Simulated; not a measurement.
# Structure search for Nb3CdB

The calculation used DFT PBE, scalar-relativistic, plane waves, PAW. Settings: cutoff 420 eV, Γ-centred meshes spaced at most about 0.3 Å⁻¹, and about 0.25 Å⁻¹ or finer for metals (2π included), Gaussian smearing. No spin polarisation.

Energies over the elements count from the elements' standard structures at the same level, with no fitted energy shifts.

All energies are static (0 K, no zero-point motion). Only the structures computed here compete, so a lower one can exist.

Invented guesses were relaxed alike, and ends that match in structure were merged. ΔE counts from the first row. Coordination counts Cd or Nb atoms around B (for each partner element, those within 1.25 times its shortest distance or 1.15 times the sum of covalent radii, where it is the nearest in units of that sum or under 1.3; a plus sign parts groups by distance over the sum of covalent radii; the shortest distance is added where it exceeds 1.18 times the sum of covalent radii). The ends were matched against large subsets of the Crystallography Open Database and the Materials Project, so a missing match doesn't prove that a structure is unreported.

| # | reached from | type and space group | atoms | Å³/atom | coordination | ΔE (meV/atom) | gap on mesh (eV) | in databases |
| --- | --- | --- | --- | --- | --- | --- | --- | --- |
| 1 | KAgF3 type (Pm-3m) | antiperovskite, Pm-3m (No. 221) | 5 | 17.1 | B 6 | 0 | 0.00 | no match |
| 2 | random cell | Pmmm (No. 47) | 5 | 18.0 | B 4+4 | 380 | 0.00 | no match |
| 3 | random cell | P6mm (No. 183) | 5 | 23.6 | B 8 | 1009 | 0.00 | no match |
| 4 | random cell | antiperovskite, Pm-3m (No. 221) | 5 | 23.8 | B 12 from 3.5 Å | 2740 | 0.00 | no match |

The lowest: Space group Pm-3m (No. 221), cubic, a = 4.403 Å. Nb has 2 B at 2.20 Å, 4 Cd at 3.11 Å and 8 Nb at 3.11 Å; Cd has 12 Nb at 3.11 Å; B is surrounded by 6 Nb at 2.20 Å. Its energy over the elements is 0.00 eV/atom. The formation energy is too near zero to say whether this cell lies below the elements. An observed structure of this formula, if there is one, may be missing.

```cif
data_structure
_symmetry_space_group_name_H-M 'Pm-3m'
_symmetry_Int_Tables_number 221
_cell_length_a 4.4033
_cell_length_b 4.4033
_cell_length_c 4.4033
_cell_angle_alpha 90.000
_cell_angle_beta 90.000
_cell_angle_gamma 90.000
_cell_volume 85.38
loop_
_atom_site_label
_atom_site_type_symbol
_atom_site_symmetry_multiplicity
_atom_site_Wyckoff_symbol
_atom_site_fract_x
_atom_site_fract_y
_atom_site_fract_z
_atom_site_occupancy
Nb1 Nb 3 d 0.00000 0.00000 0.50000 1
Cd1 Cd 1 b 0.50000 0.50000 0.50000 1
B1 B 1 a 0.00000 0.00000 0.00000 1
```

The second: Space group Pmmm (No. 47), orthorhombic, a = 2.998 Å, b = 4.681 Å, c = 6.420 Å. Nb on a site of symmetry mmm has 4 B at 2.78 Å, 6 Nb at 2.84–3.00 Å and 2 Cd at 3.21 Å; Nb on a site of symmetry mm2 has 2 B at 2.20 Å, 2 Cd at 2.83 Å, 4 Nb at 2.84–3.00 Å and 2 Nb at 3.20–3.22 Å; Cd is surrounded by 4 Nb at 2.83 Å, 2 Cd at 3.00 Å and 2 Nb at 3.21 Å; B is surrounded by 4 Nb at 2.20 Å and 4 Nb at 2.78 Å. Counting Cd or Nb atoms around B, the first has B 6 and the second has B 4+4. Cells relaxed within their symmetry can be saddle points. Some types were kept out of the candidates beforehand, so the set may lack a known form.
